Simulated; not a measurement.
The structure comes from a relaxation in the same program, started in the rocksalt type, and has space group Fm-3m. Whether it is a known phase or the ground state wasn't checked.

A run of the program printed the following.

```
Pt: projections on atomic orbitals take those of the free atom 1s2 2s2 2p6 3s2 3p6 3d10 4s2 4p6 4d10 4f14 5s2 5p6 5d9 6s1, of charge +0.00 (hamiltonian.pseudopotentials.projection_atoms)
S: projections on atomic orbitals take those of the free atom 1s2 2s2 2p6 3s2 3p4, of charge +0.00 (hamiltonian.pseudopotentials.projection_atoms)
LAPW: plane waves up to 8.420 Å⁻¹, error target 5.0e-4 eV per atom; small_component_spin mean_spin; S in spheres of 1.094 Å, 14 of its electrons in bands, Dirac shells []; Pt in spheres of 1.430 Å, 42 of its electrons in bands, Dirac shells []
Engine: dft
Pseudopotentials: kind: all_electron
Pseudopotential: Pt, LAPW, valence charge 42, Koelling and Harmon's equation, gaussian nucleus
Pseudopotential: S, LAPW, valence charge 14, Koelling and Harmon's equation, gaussian nucleus
Functional definition: PBE
  parameter kappa = 0.804
  parameter beta = 0.06672455060314922
  exchange = pbe_x(kappa = kappa, mu = beta*pi^2/3)
  correlation = pbe_c(beta = beta)
Crystal: 2 atoms, lattice volume = 32.172 Å³
Basis set: ecut = 270.13572588126334 eV, 331 PW (Γ), exchange–correlation at level 2
Bands: 34, of which v1, the nominal top of the filled ones, is band 28 counted from 1 (27 counted from 0)
Symmetry: 48 space group operations
Space group: Fm-3m (ITA 225), of the structure as read, at distance tolerance 3.2e-5 Å
k-points: 84 of 2197
Non-local potential: Pt, projectors of the file, none
Non-local potential: S, projectors of the file, none
Initial density: superposition of atomic densities (chi_scale 0.1, normalization cell, long waves kept (reshape's long-wave potential 0.00 eV rms))
Initial wavefunctions: plane waves of lowest kinetic energy (no species holds an atomic orbital)
Functional: x = pbe(κ = 0.804, μ = 0.2195149727645171), c = pbe(β = 0.06672455060314922)
iter 1 solved again at ethr=6.35e-4 eV; its pass at ethr=1.00e-1 eV (dr2=3.56e-1 eV) is discarded
SCF iter   1: F=—  HF=-511820.228387 eV  |F-HF|=—  |Δ(HF+E_count)|=         —  Δρ=2.83e-2  dr2=3.57e-1  ethr=6.35e-4  ⟨swp⟩=2.5  Hψ=17872  notcnv=0
preconditioner: auto → LDOS  [metal: Δε(μ)=0.074 eV  Ē_g=11.864 eV  σ=0.050 eV  W_gap=0.33  n_scr=14 (ndim 8)  ℏωp=26.2 eV  f_vac=0.029  D(μ)=0.96/eV (n_scr^D=8)  β→1.0]
iter 2 solved again at ethr=1.25e-5 eV; its pass at ethr=6.35e-4 eV (dr2=6.99e-3 eV) is discarded
SCF iter   2: F=—  HF=-511820.014380 eV  |F-HF|=—  |Δ(HF+E_count)|=   2.14e-1  Δρ=5.27e-3  dr2=6.99e-3  ethr=1.25e-5  ⟨swp⟩=2.0  Hψ=14653  notcnv=0
SCF iter   3: F=—  HF=-511819.938213 eV  |F-HF|=—  |Δ(HF+E_count)|=   7.62e-2  Δρ=2.66e-3  dr2=2.64e-3  ethr=1.25e-5  ⟨swp⟩=3.0  Hψ=9521  notcnv=0
SCF iter   4: F=—  HF=-511819.920890 eV  |F-HF|=—  |Δ(HF+E_count)|=         —  Δρ=7.72e-4  dr2=1.86e-4  ethr=4.72e-6  ⟨swp⟩=2.0  Hψ=8343  notcnv=0
the basis was enlarged: its passes take 717.6 KiB over the memory plan, 1 of 1 planned eigensolver slots
SCF iter   5: F=—  HF=-511819.920349 eV  |F-HF|=—  |Δ(HF+E_count)|=   5.41e-4  Δρ=2.04e-4  dr2=5.57e-6  ethr=3.32e-7  ⟨swp⟩=2.0  Hψ=8344  notcnv=0
SCF iter   6: F=—  HF=-511819.920354 eV  |F-HF|=—  |Δ(HF+E_count)|=   5.52e-6  Δρ=2.39e-5  dr2=5.56e-8  ethr=9.95e-9  ⟨swp⟩=3.0  Hψ=8836  notcnv=0
SCF iter   7: F=-511819.920355 eV  HF=-511819.920355 eV  |F-HF|=5.01e-9  |Δ(HF+E_count)|=   7.90e-8  Δρ=4.42e-6  dr2=2.44e-9  ethr=9.93e-11  ⟨swp⟩=3.0  Hψ=9035  notcnv=0
SCF 1 converged in 7 iterations: F = -511819.920355 eV  dr2 = 2.44e-9
NSCF: frozen V_eff on 57 k-points
SCF converged after 7 iterations
Free energy (F): -511819.920355 eV
Harris-Foulkes:  -511819.920355 eV  (|F-HF|=5.01e-9)
Internal energy: -511819.914128 eV  (E = F + TS)
E sigma→0 (E₀):  -511819.917241 eV
Entropy (-TS):   -0.006226 eV (-3.113 meV/atom)
Fermi energy:    18.575938 eV
--- Per-component energies (eV) ---
  E_band       = -4836.807430
  E_kinetic    = 579797.105977
  E_xc         = -10392.205201
  E_electrostatic = -1081224.814905  (all electrons and nuclei)
  E_smearing   = -0.006226  (= −TS)
  E_closure    = 0.000000  (closes the sum)
  E_atoms      = -511809.800272  (free atoms, spherical and without spin; not in F)
  Σ components = -511819.920355   (vs F -511819.920355, Δ=0.00e0)
  Basis errors (estimates in eV, not in F): energy 2.0e-4 per atom: plane waves 1.8e-4 (1.0e-4 summed), levels above the bands 4.0e-109, relativity 1.3e-8, radial functions 1.7e-5, core shells 3.7e-8; eigenvalues (radial functions only) 1.1e-6; not estimated: angular momenta, meshes, grids; target (lapw.basis_error) 5.0e-4; muffin-tin radii S 1.094 Å, Pt 1.430 Å
--- Forces (eV/Å), atoms counted from 1 ---
  atom   1  Pt    -0.00000000    -0.00000000    -0.00000000
  atom   2  S      0.00000000    -0.00000000    -0.00000000
  max |Σ_I F_I| component: 4.19e-30 eV/Å
--- Stress (GPa, compression-positive) ---
        0.031390       0.000000       0.000000
        0.000000       0.031390       0.000000
        0.000000       0.000000       0.031390
  P = ⅓ Tr σ = 0.0314 GPa (0.314 kbar)
--- Band table (eV; the first three rows and the last of 84) ---
  k-point 0: bands = ["-284.4111", "-284.4111", "-284.3201", "-284.3201", "-284.3201", "-188.4554", "-133.2531", "-133.2531", "-133.2531", "-79.5924", "-48.1315", "-48.1315", "-48.1315", "-48.0800", "-48.0800", "-48.0800", "-48.0155", "-33.8420", "-33.8420", "-33.8420", "3.0536", "15.1354", "15.1354", "15.1354", "15.1596", "15.1596", "16.5100", "16.5100", "16.5100", "20.5251", "29.2295", "30.0654", "30.0654", "30.0654"]
  k-point 1: bands = ["-284.4111", "-284.4111", "-284.3201", "-284.3201", "-284.3201", "-188.4554", "-133.2531", "-133.2531", "-133.2531", "-79.5924", "-48.1315", "-48.1315", "-48.1315", "-48.0800", "-48.0800", "-48.0800", "-48.0155", "-33.8434", "-33.8422", "-33.8422", "3.1327", "14.7394", "14.7394", "14.8341", "15.2005", "15.2005", "16.3672", "17.0204", "17.0204", "21.0149", "28.6562", "29.8826", "29.8826", "30.3781"]
  k-point 2: bands = ["-284.4111", "-284.4111", "-284.3201", "-284.3201", "-284.3201", "-188.4554", "-133.2531", "-133.2531", "-133.2531", "-79.5923", "-48.1315", "-48.1315", "-48.1315", "-48.0800", "-48.0800", "-48.0800", "-48.0155", "-33.8474", "-33.8428", "-33.8428", "3.3631", "13.9722", "14.0847", "14.0847", "15.3781", "15.3781", "16.2791", "17.9475", "17.9475", "22.0712", "27.5267", "29.1834", "29.1834", "30.9057"]
  k-point 83: bands = ["-284.4111", "-284.4111", "-284.3201", "-284.3201", "-284.3201", "-188.4554", "-133.2531", "-133.2531", "-133.2531", "-79.5917", "-48.1315", "-48.1315", "-48.1315", "-48.0801", "-48.0801", "-48.0801", "-48.0155", "-33.8591", "-33.8572", "-33.8515", "4.8321", "12.2512", "12.8173", "12.8886", "16.4781", "16.5500", "16.9185", "17.0452", "17.5962", "23.7147", "26.5017", "26.9990", "27.6963", "32.0942"]
--- Löwdin populations: 2 sites ---
  site symbol       q [e]
     0     Pt     77.6380
     1      S     16.2071
  spilling = 0.001648 (of n_electrons = 94.000000)
```

The cell and starting positions:

```
CELL_PARAMETERS angstrom
0.00000 2.52436 2.52436
2.52436 0.00000 2.52436
2.52436 2.52436 0.00000
ATOMIC_POSITIONS crystal
Pt 0.00000 0.00000 0.00000
S 0.50000 0.50000 0.50000
```

Parts of the input that the log doesn't repeat:

```yaml
  band_path:
    path:
      - [0.0, 0.0, 0.0]
      - [0.5, 0.0, 0.5]
      - [0.625, 0.25, 0.625]
      - [0.375, 0.375, 0.75]
      - [0.0, 0.0, 0.0]
      - [0.5, 0.5, 0.5]
      - [0.5, 0.25, 0.75]
      - [0.5, 0.0, 0.5]
    npoints: 8
output:
  forces: true
  stress: true
  eigenvalues: true
  fatbands: true
  populations: true
  dos: { projected: true, de: 0.2, e_range: [-14, 8] }
```

Task: Write the input that produced this log.

Result: 
```yaml
crystal:
  lattice:
    - [0.0, 2.5243558418, 2.5243558418]
    - [2.5243558418, 0.0, 2.5243558418]
    - [2.5243558418, 2.5243558418, 0.0]
  atoms:
    - { symbol: Pt, position: [0.0, 0.0, 0.0] }
    - { symbol: S, position: [0.5, 0.5, 0.5] }
kpoints:
  mp_grid: { grid: [13, 13, 13] }
  band_path:
    path:
      - [0.0, 0.0, 0.0]
      - [0.5, 0.0, 0.5]
      - [0.625, 0.25, 0.625]
      - [0.375, 0.375, 0.75]
      - [0.0, 0.0, 0.0]
      - [0.5, 0.5, 0.5]
      - [0.5, 0.25, 0.75]
      - [0.5, 0.0, 0.5]
    npoints: 8
scf:
  occupations: { method: fermi_dirac, width: 0.05 }
hamiltonian:
  xc: pbe
  pseudopotentials: { kind: all_electron, lapw: { basis_error: 0.0005 } }
output:
  forces: true
  stress: true
  eigenvalues: true
  fatbands: true
  populations: true
  dos: { projected: true, de: 0.2, e_range: [-14, 8] }
```
This is the input that was run; digits and keys that the log doesn't show could differ in an equivalent one.

Time and hardware: the run behind this (2 atoms in its input) took 40 s on one thread (processor not recorded). The program was a development build.
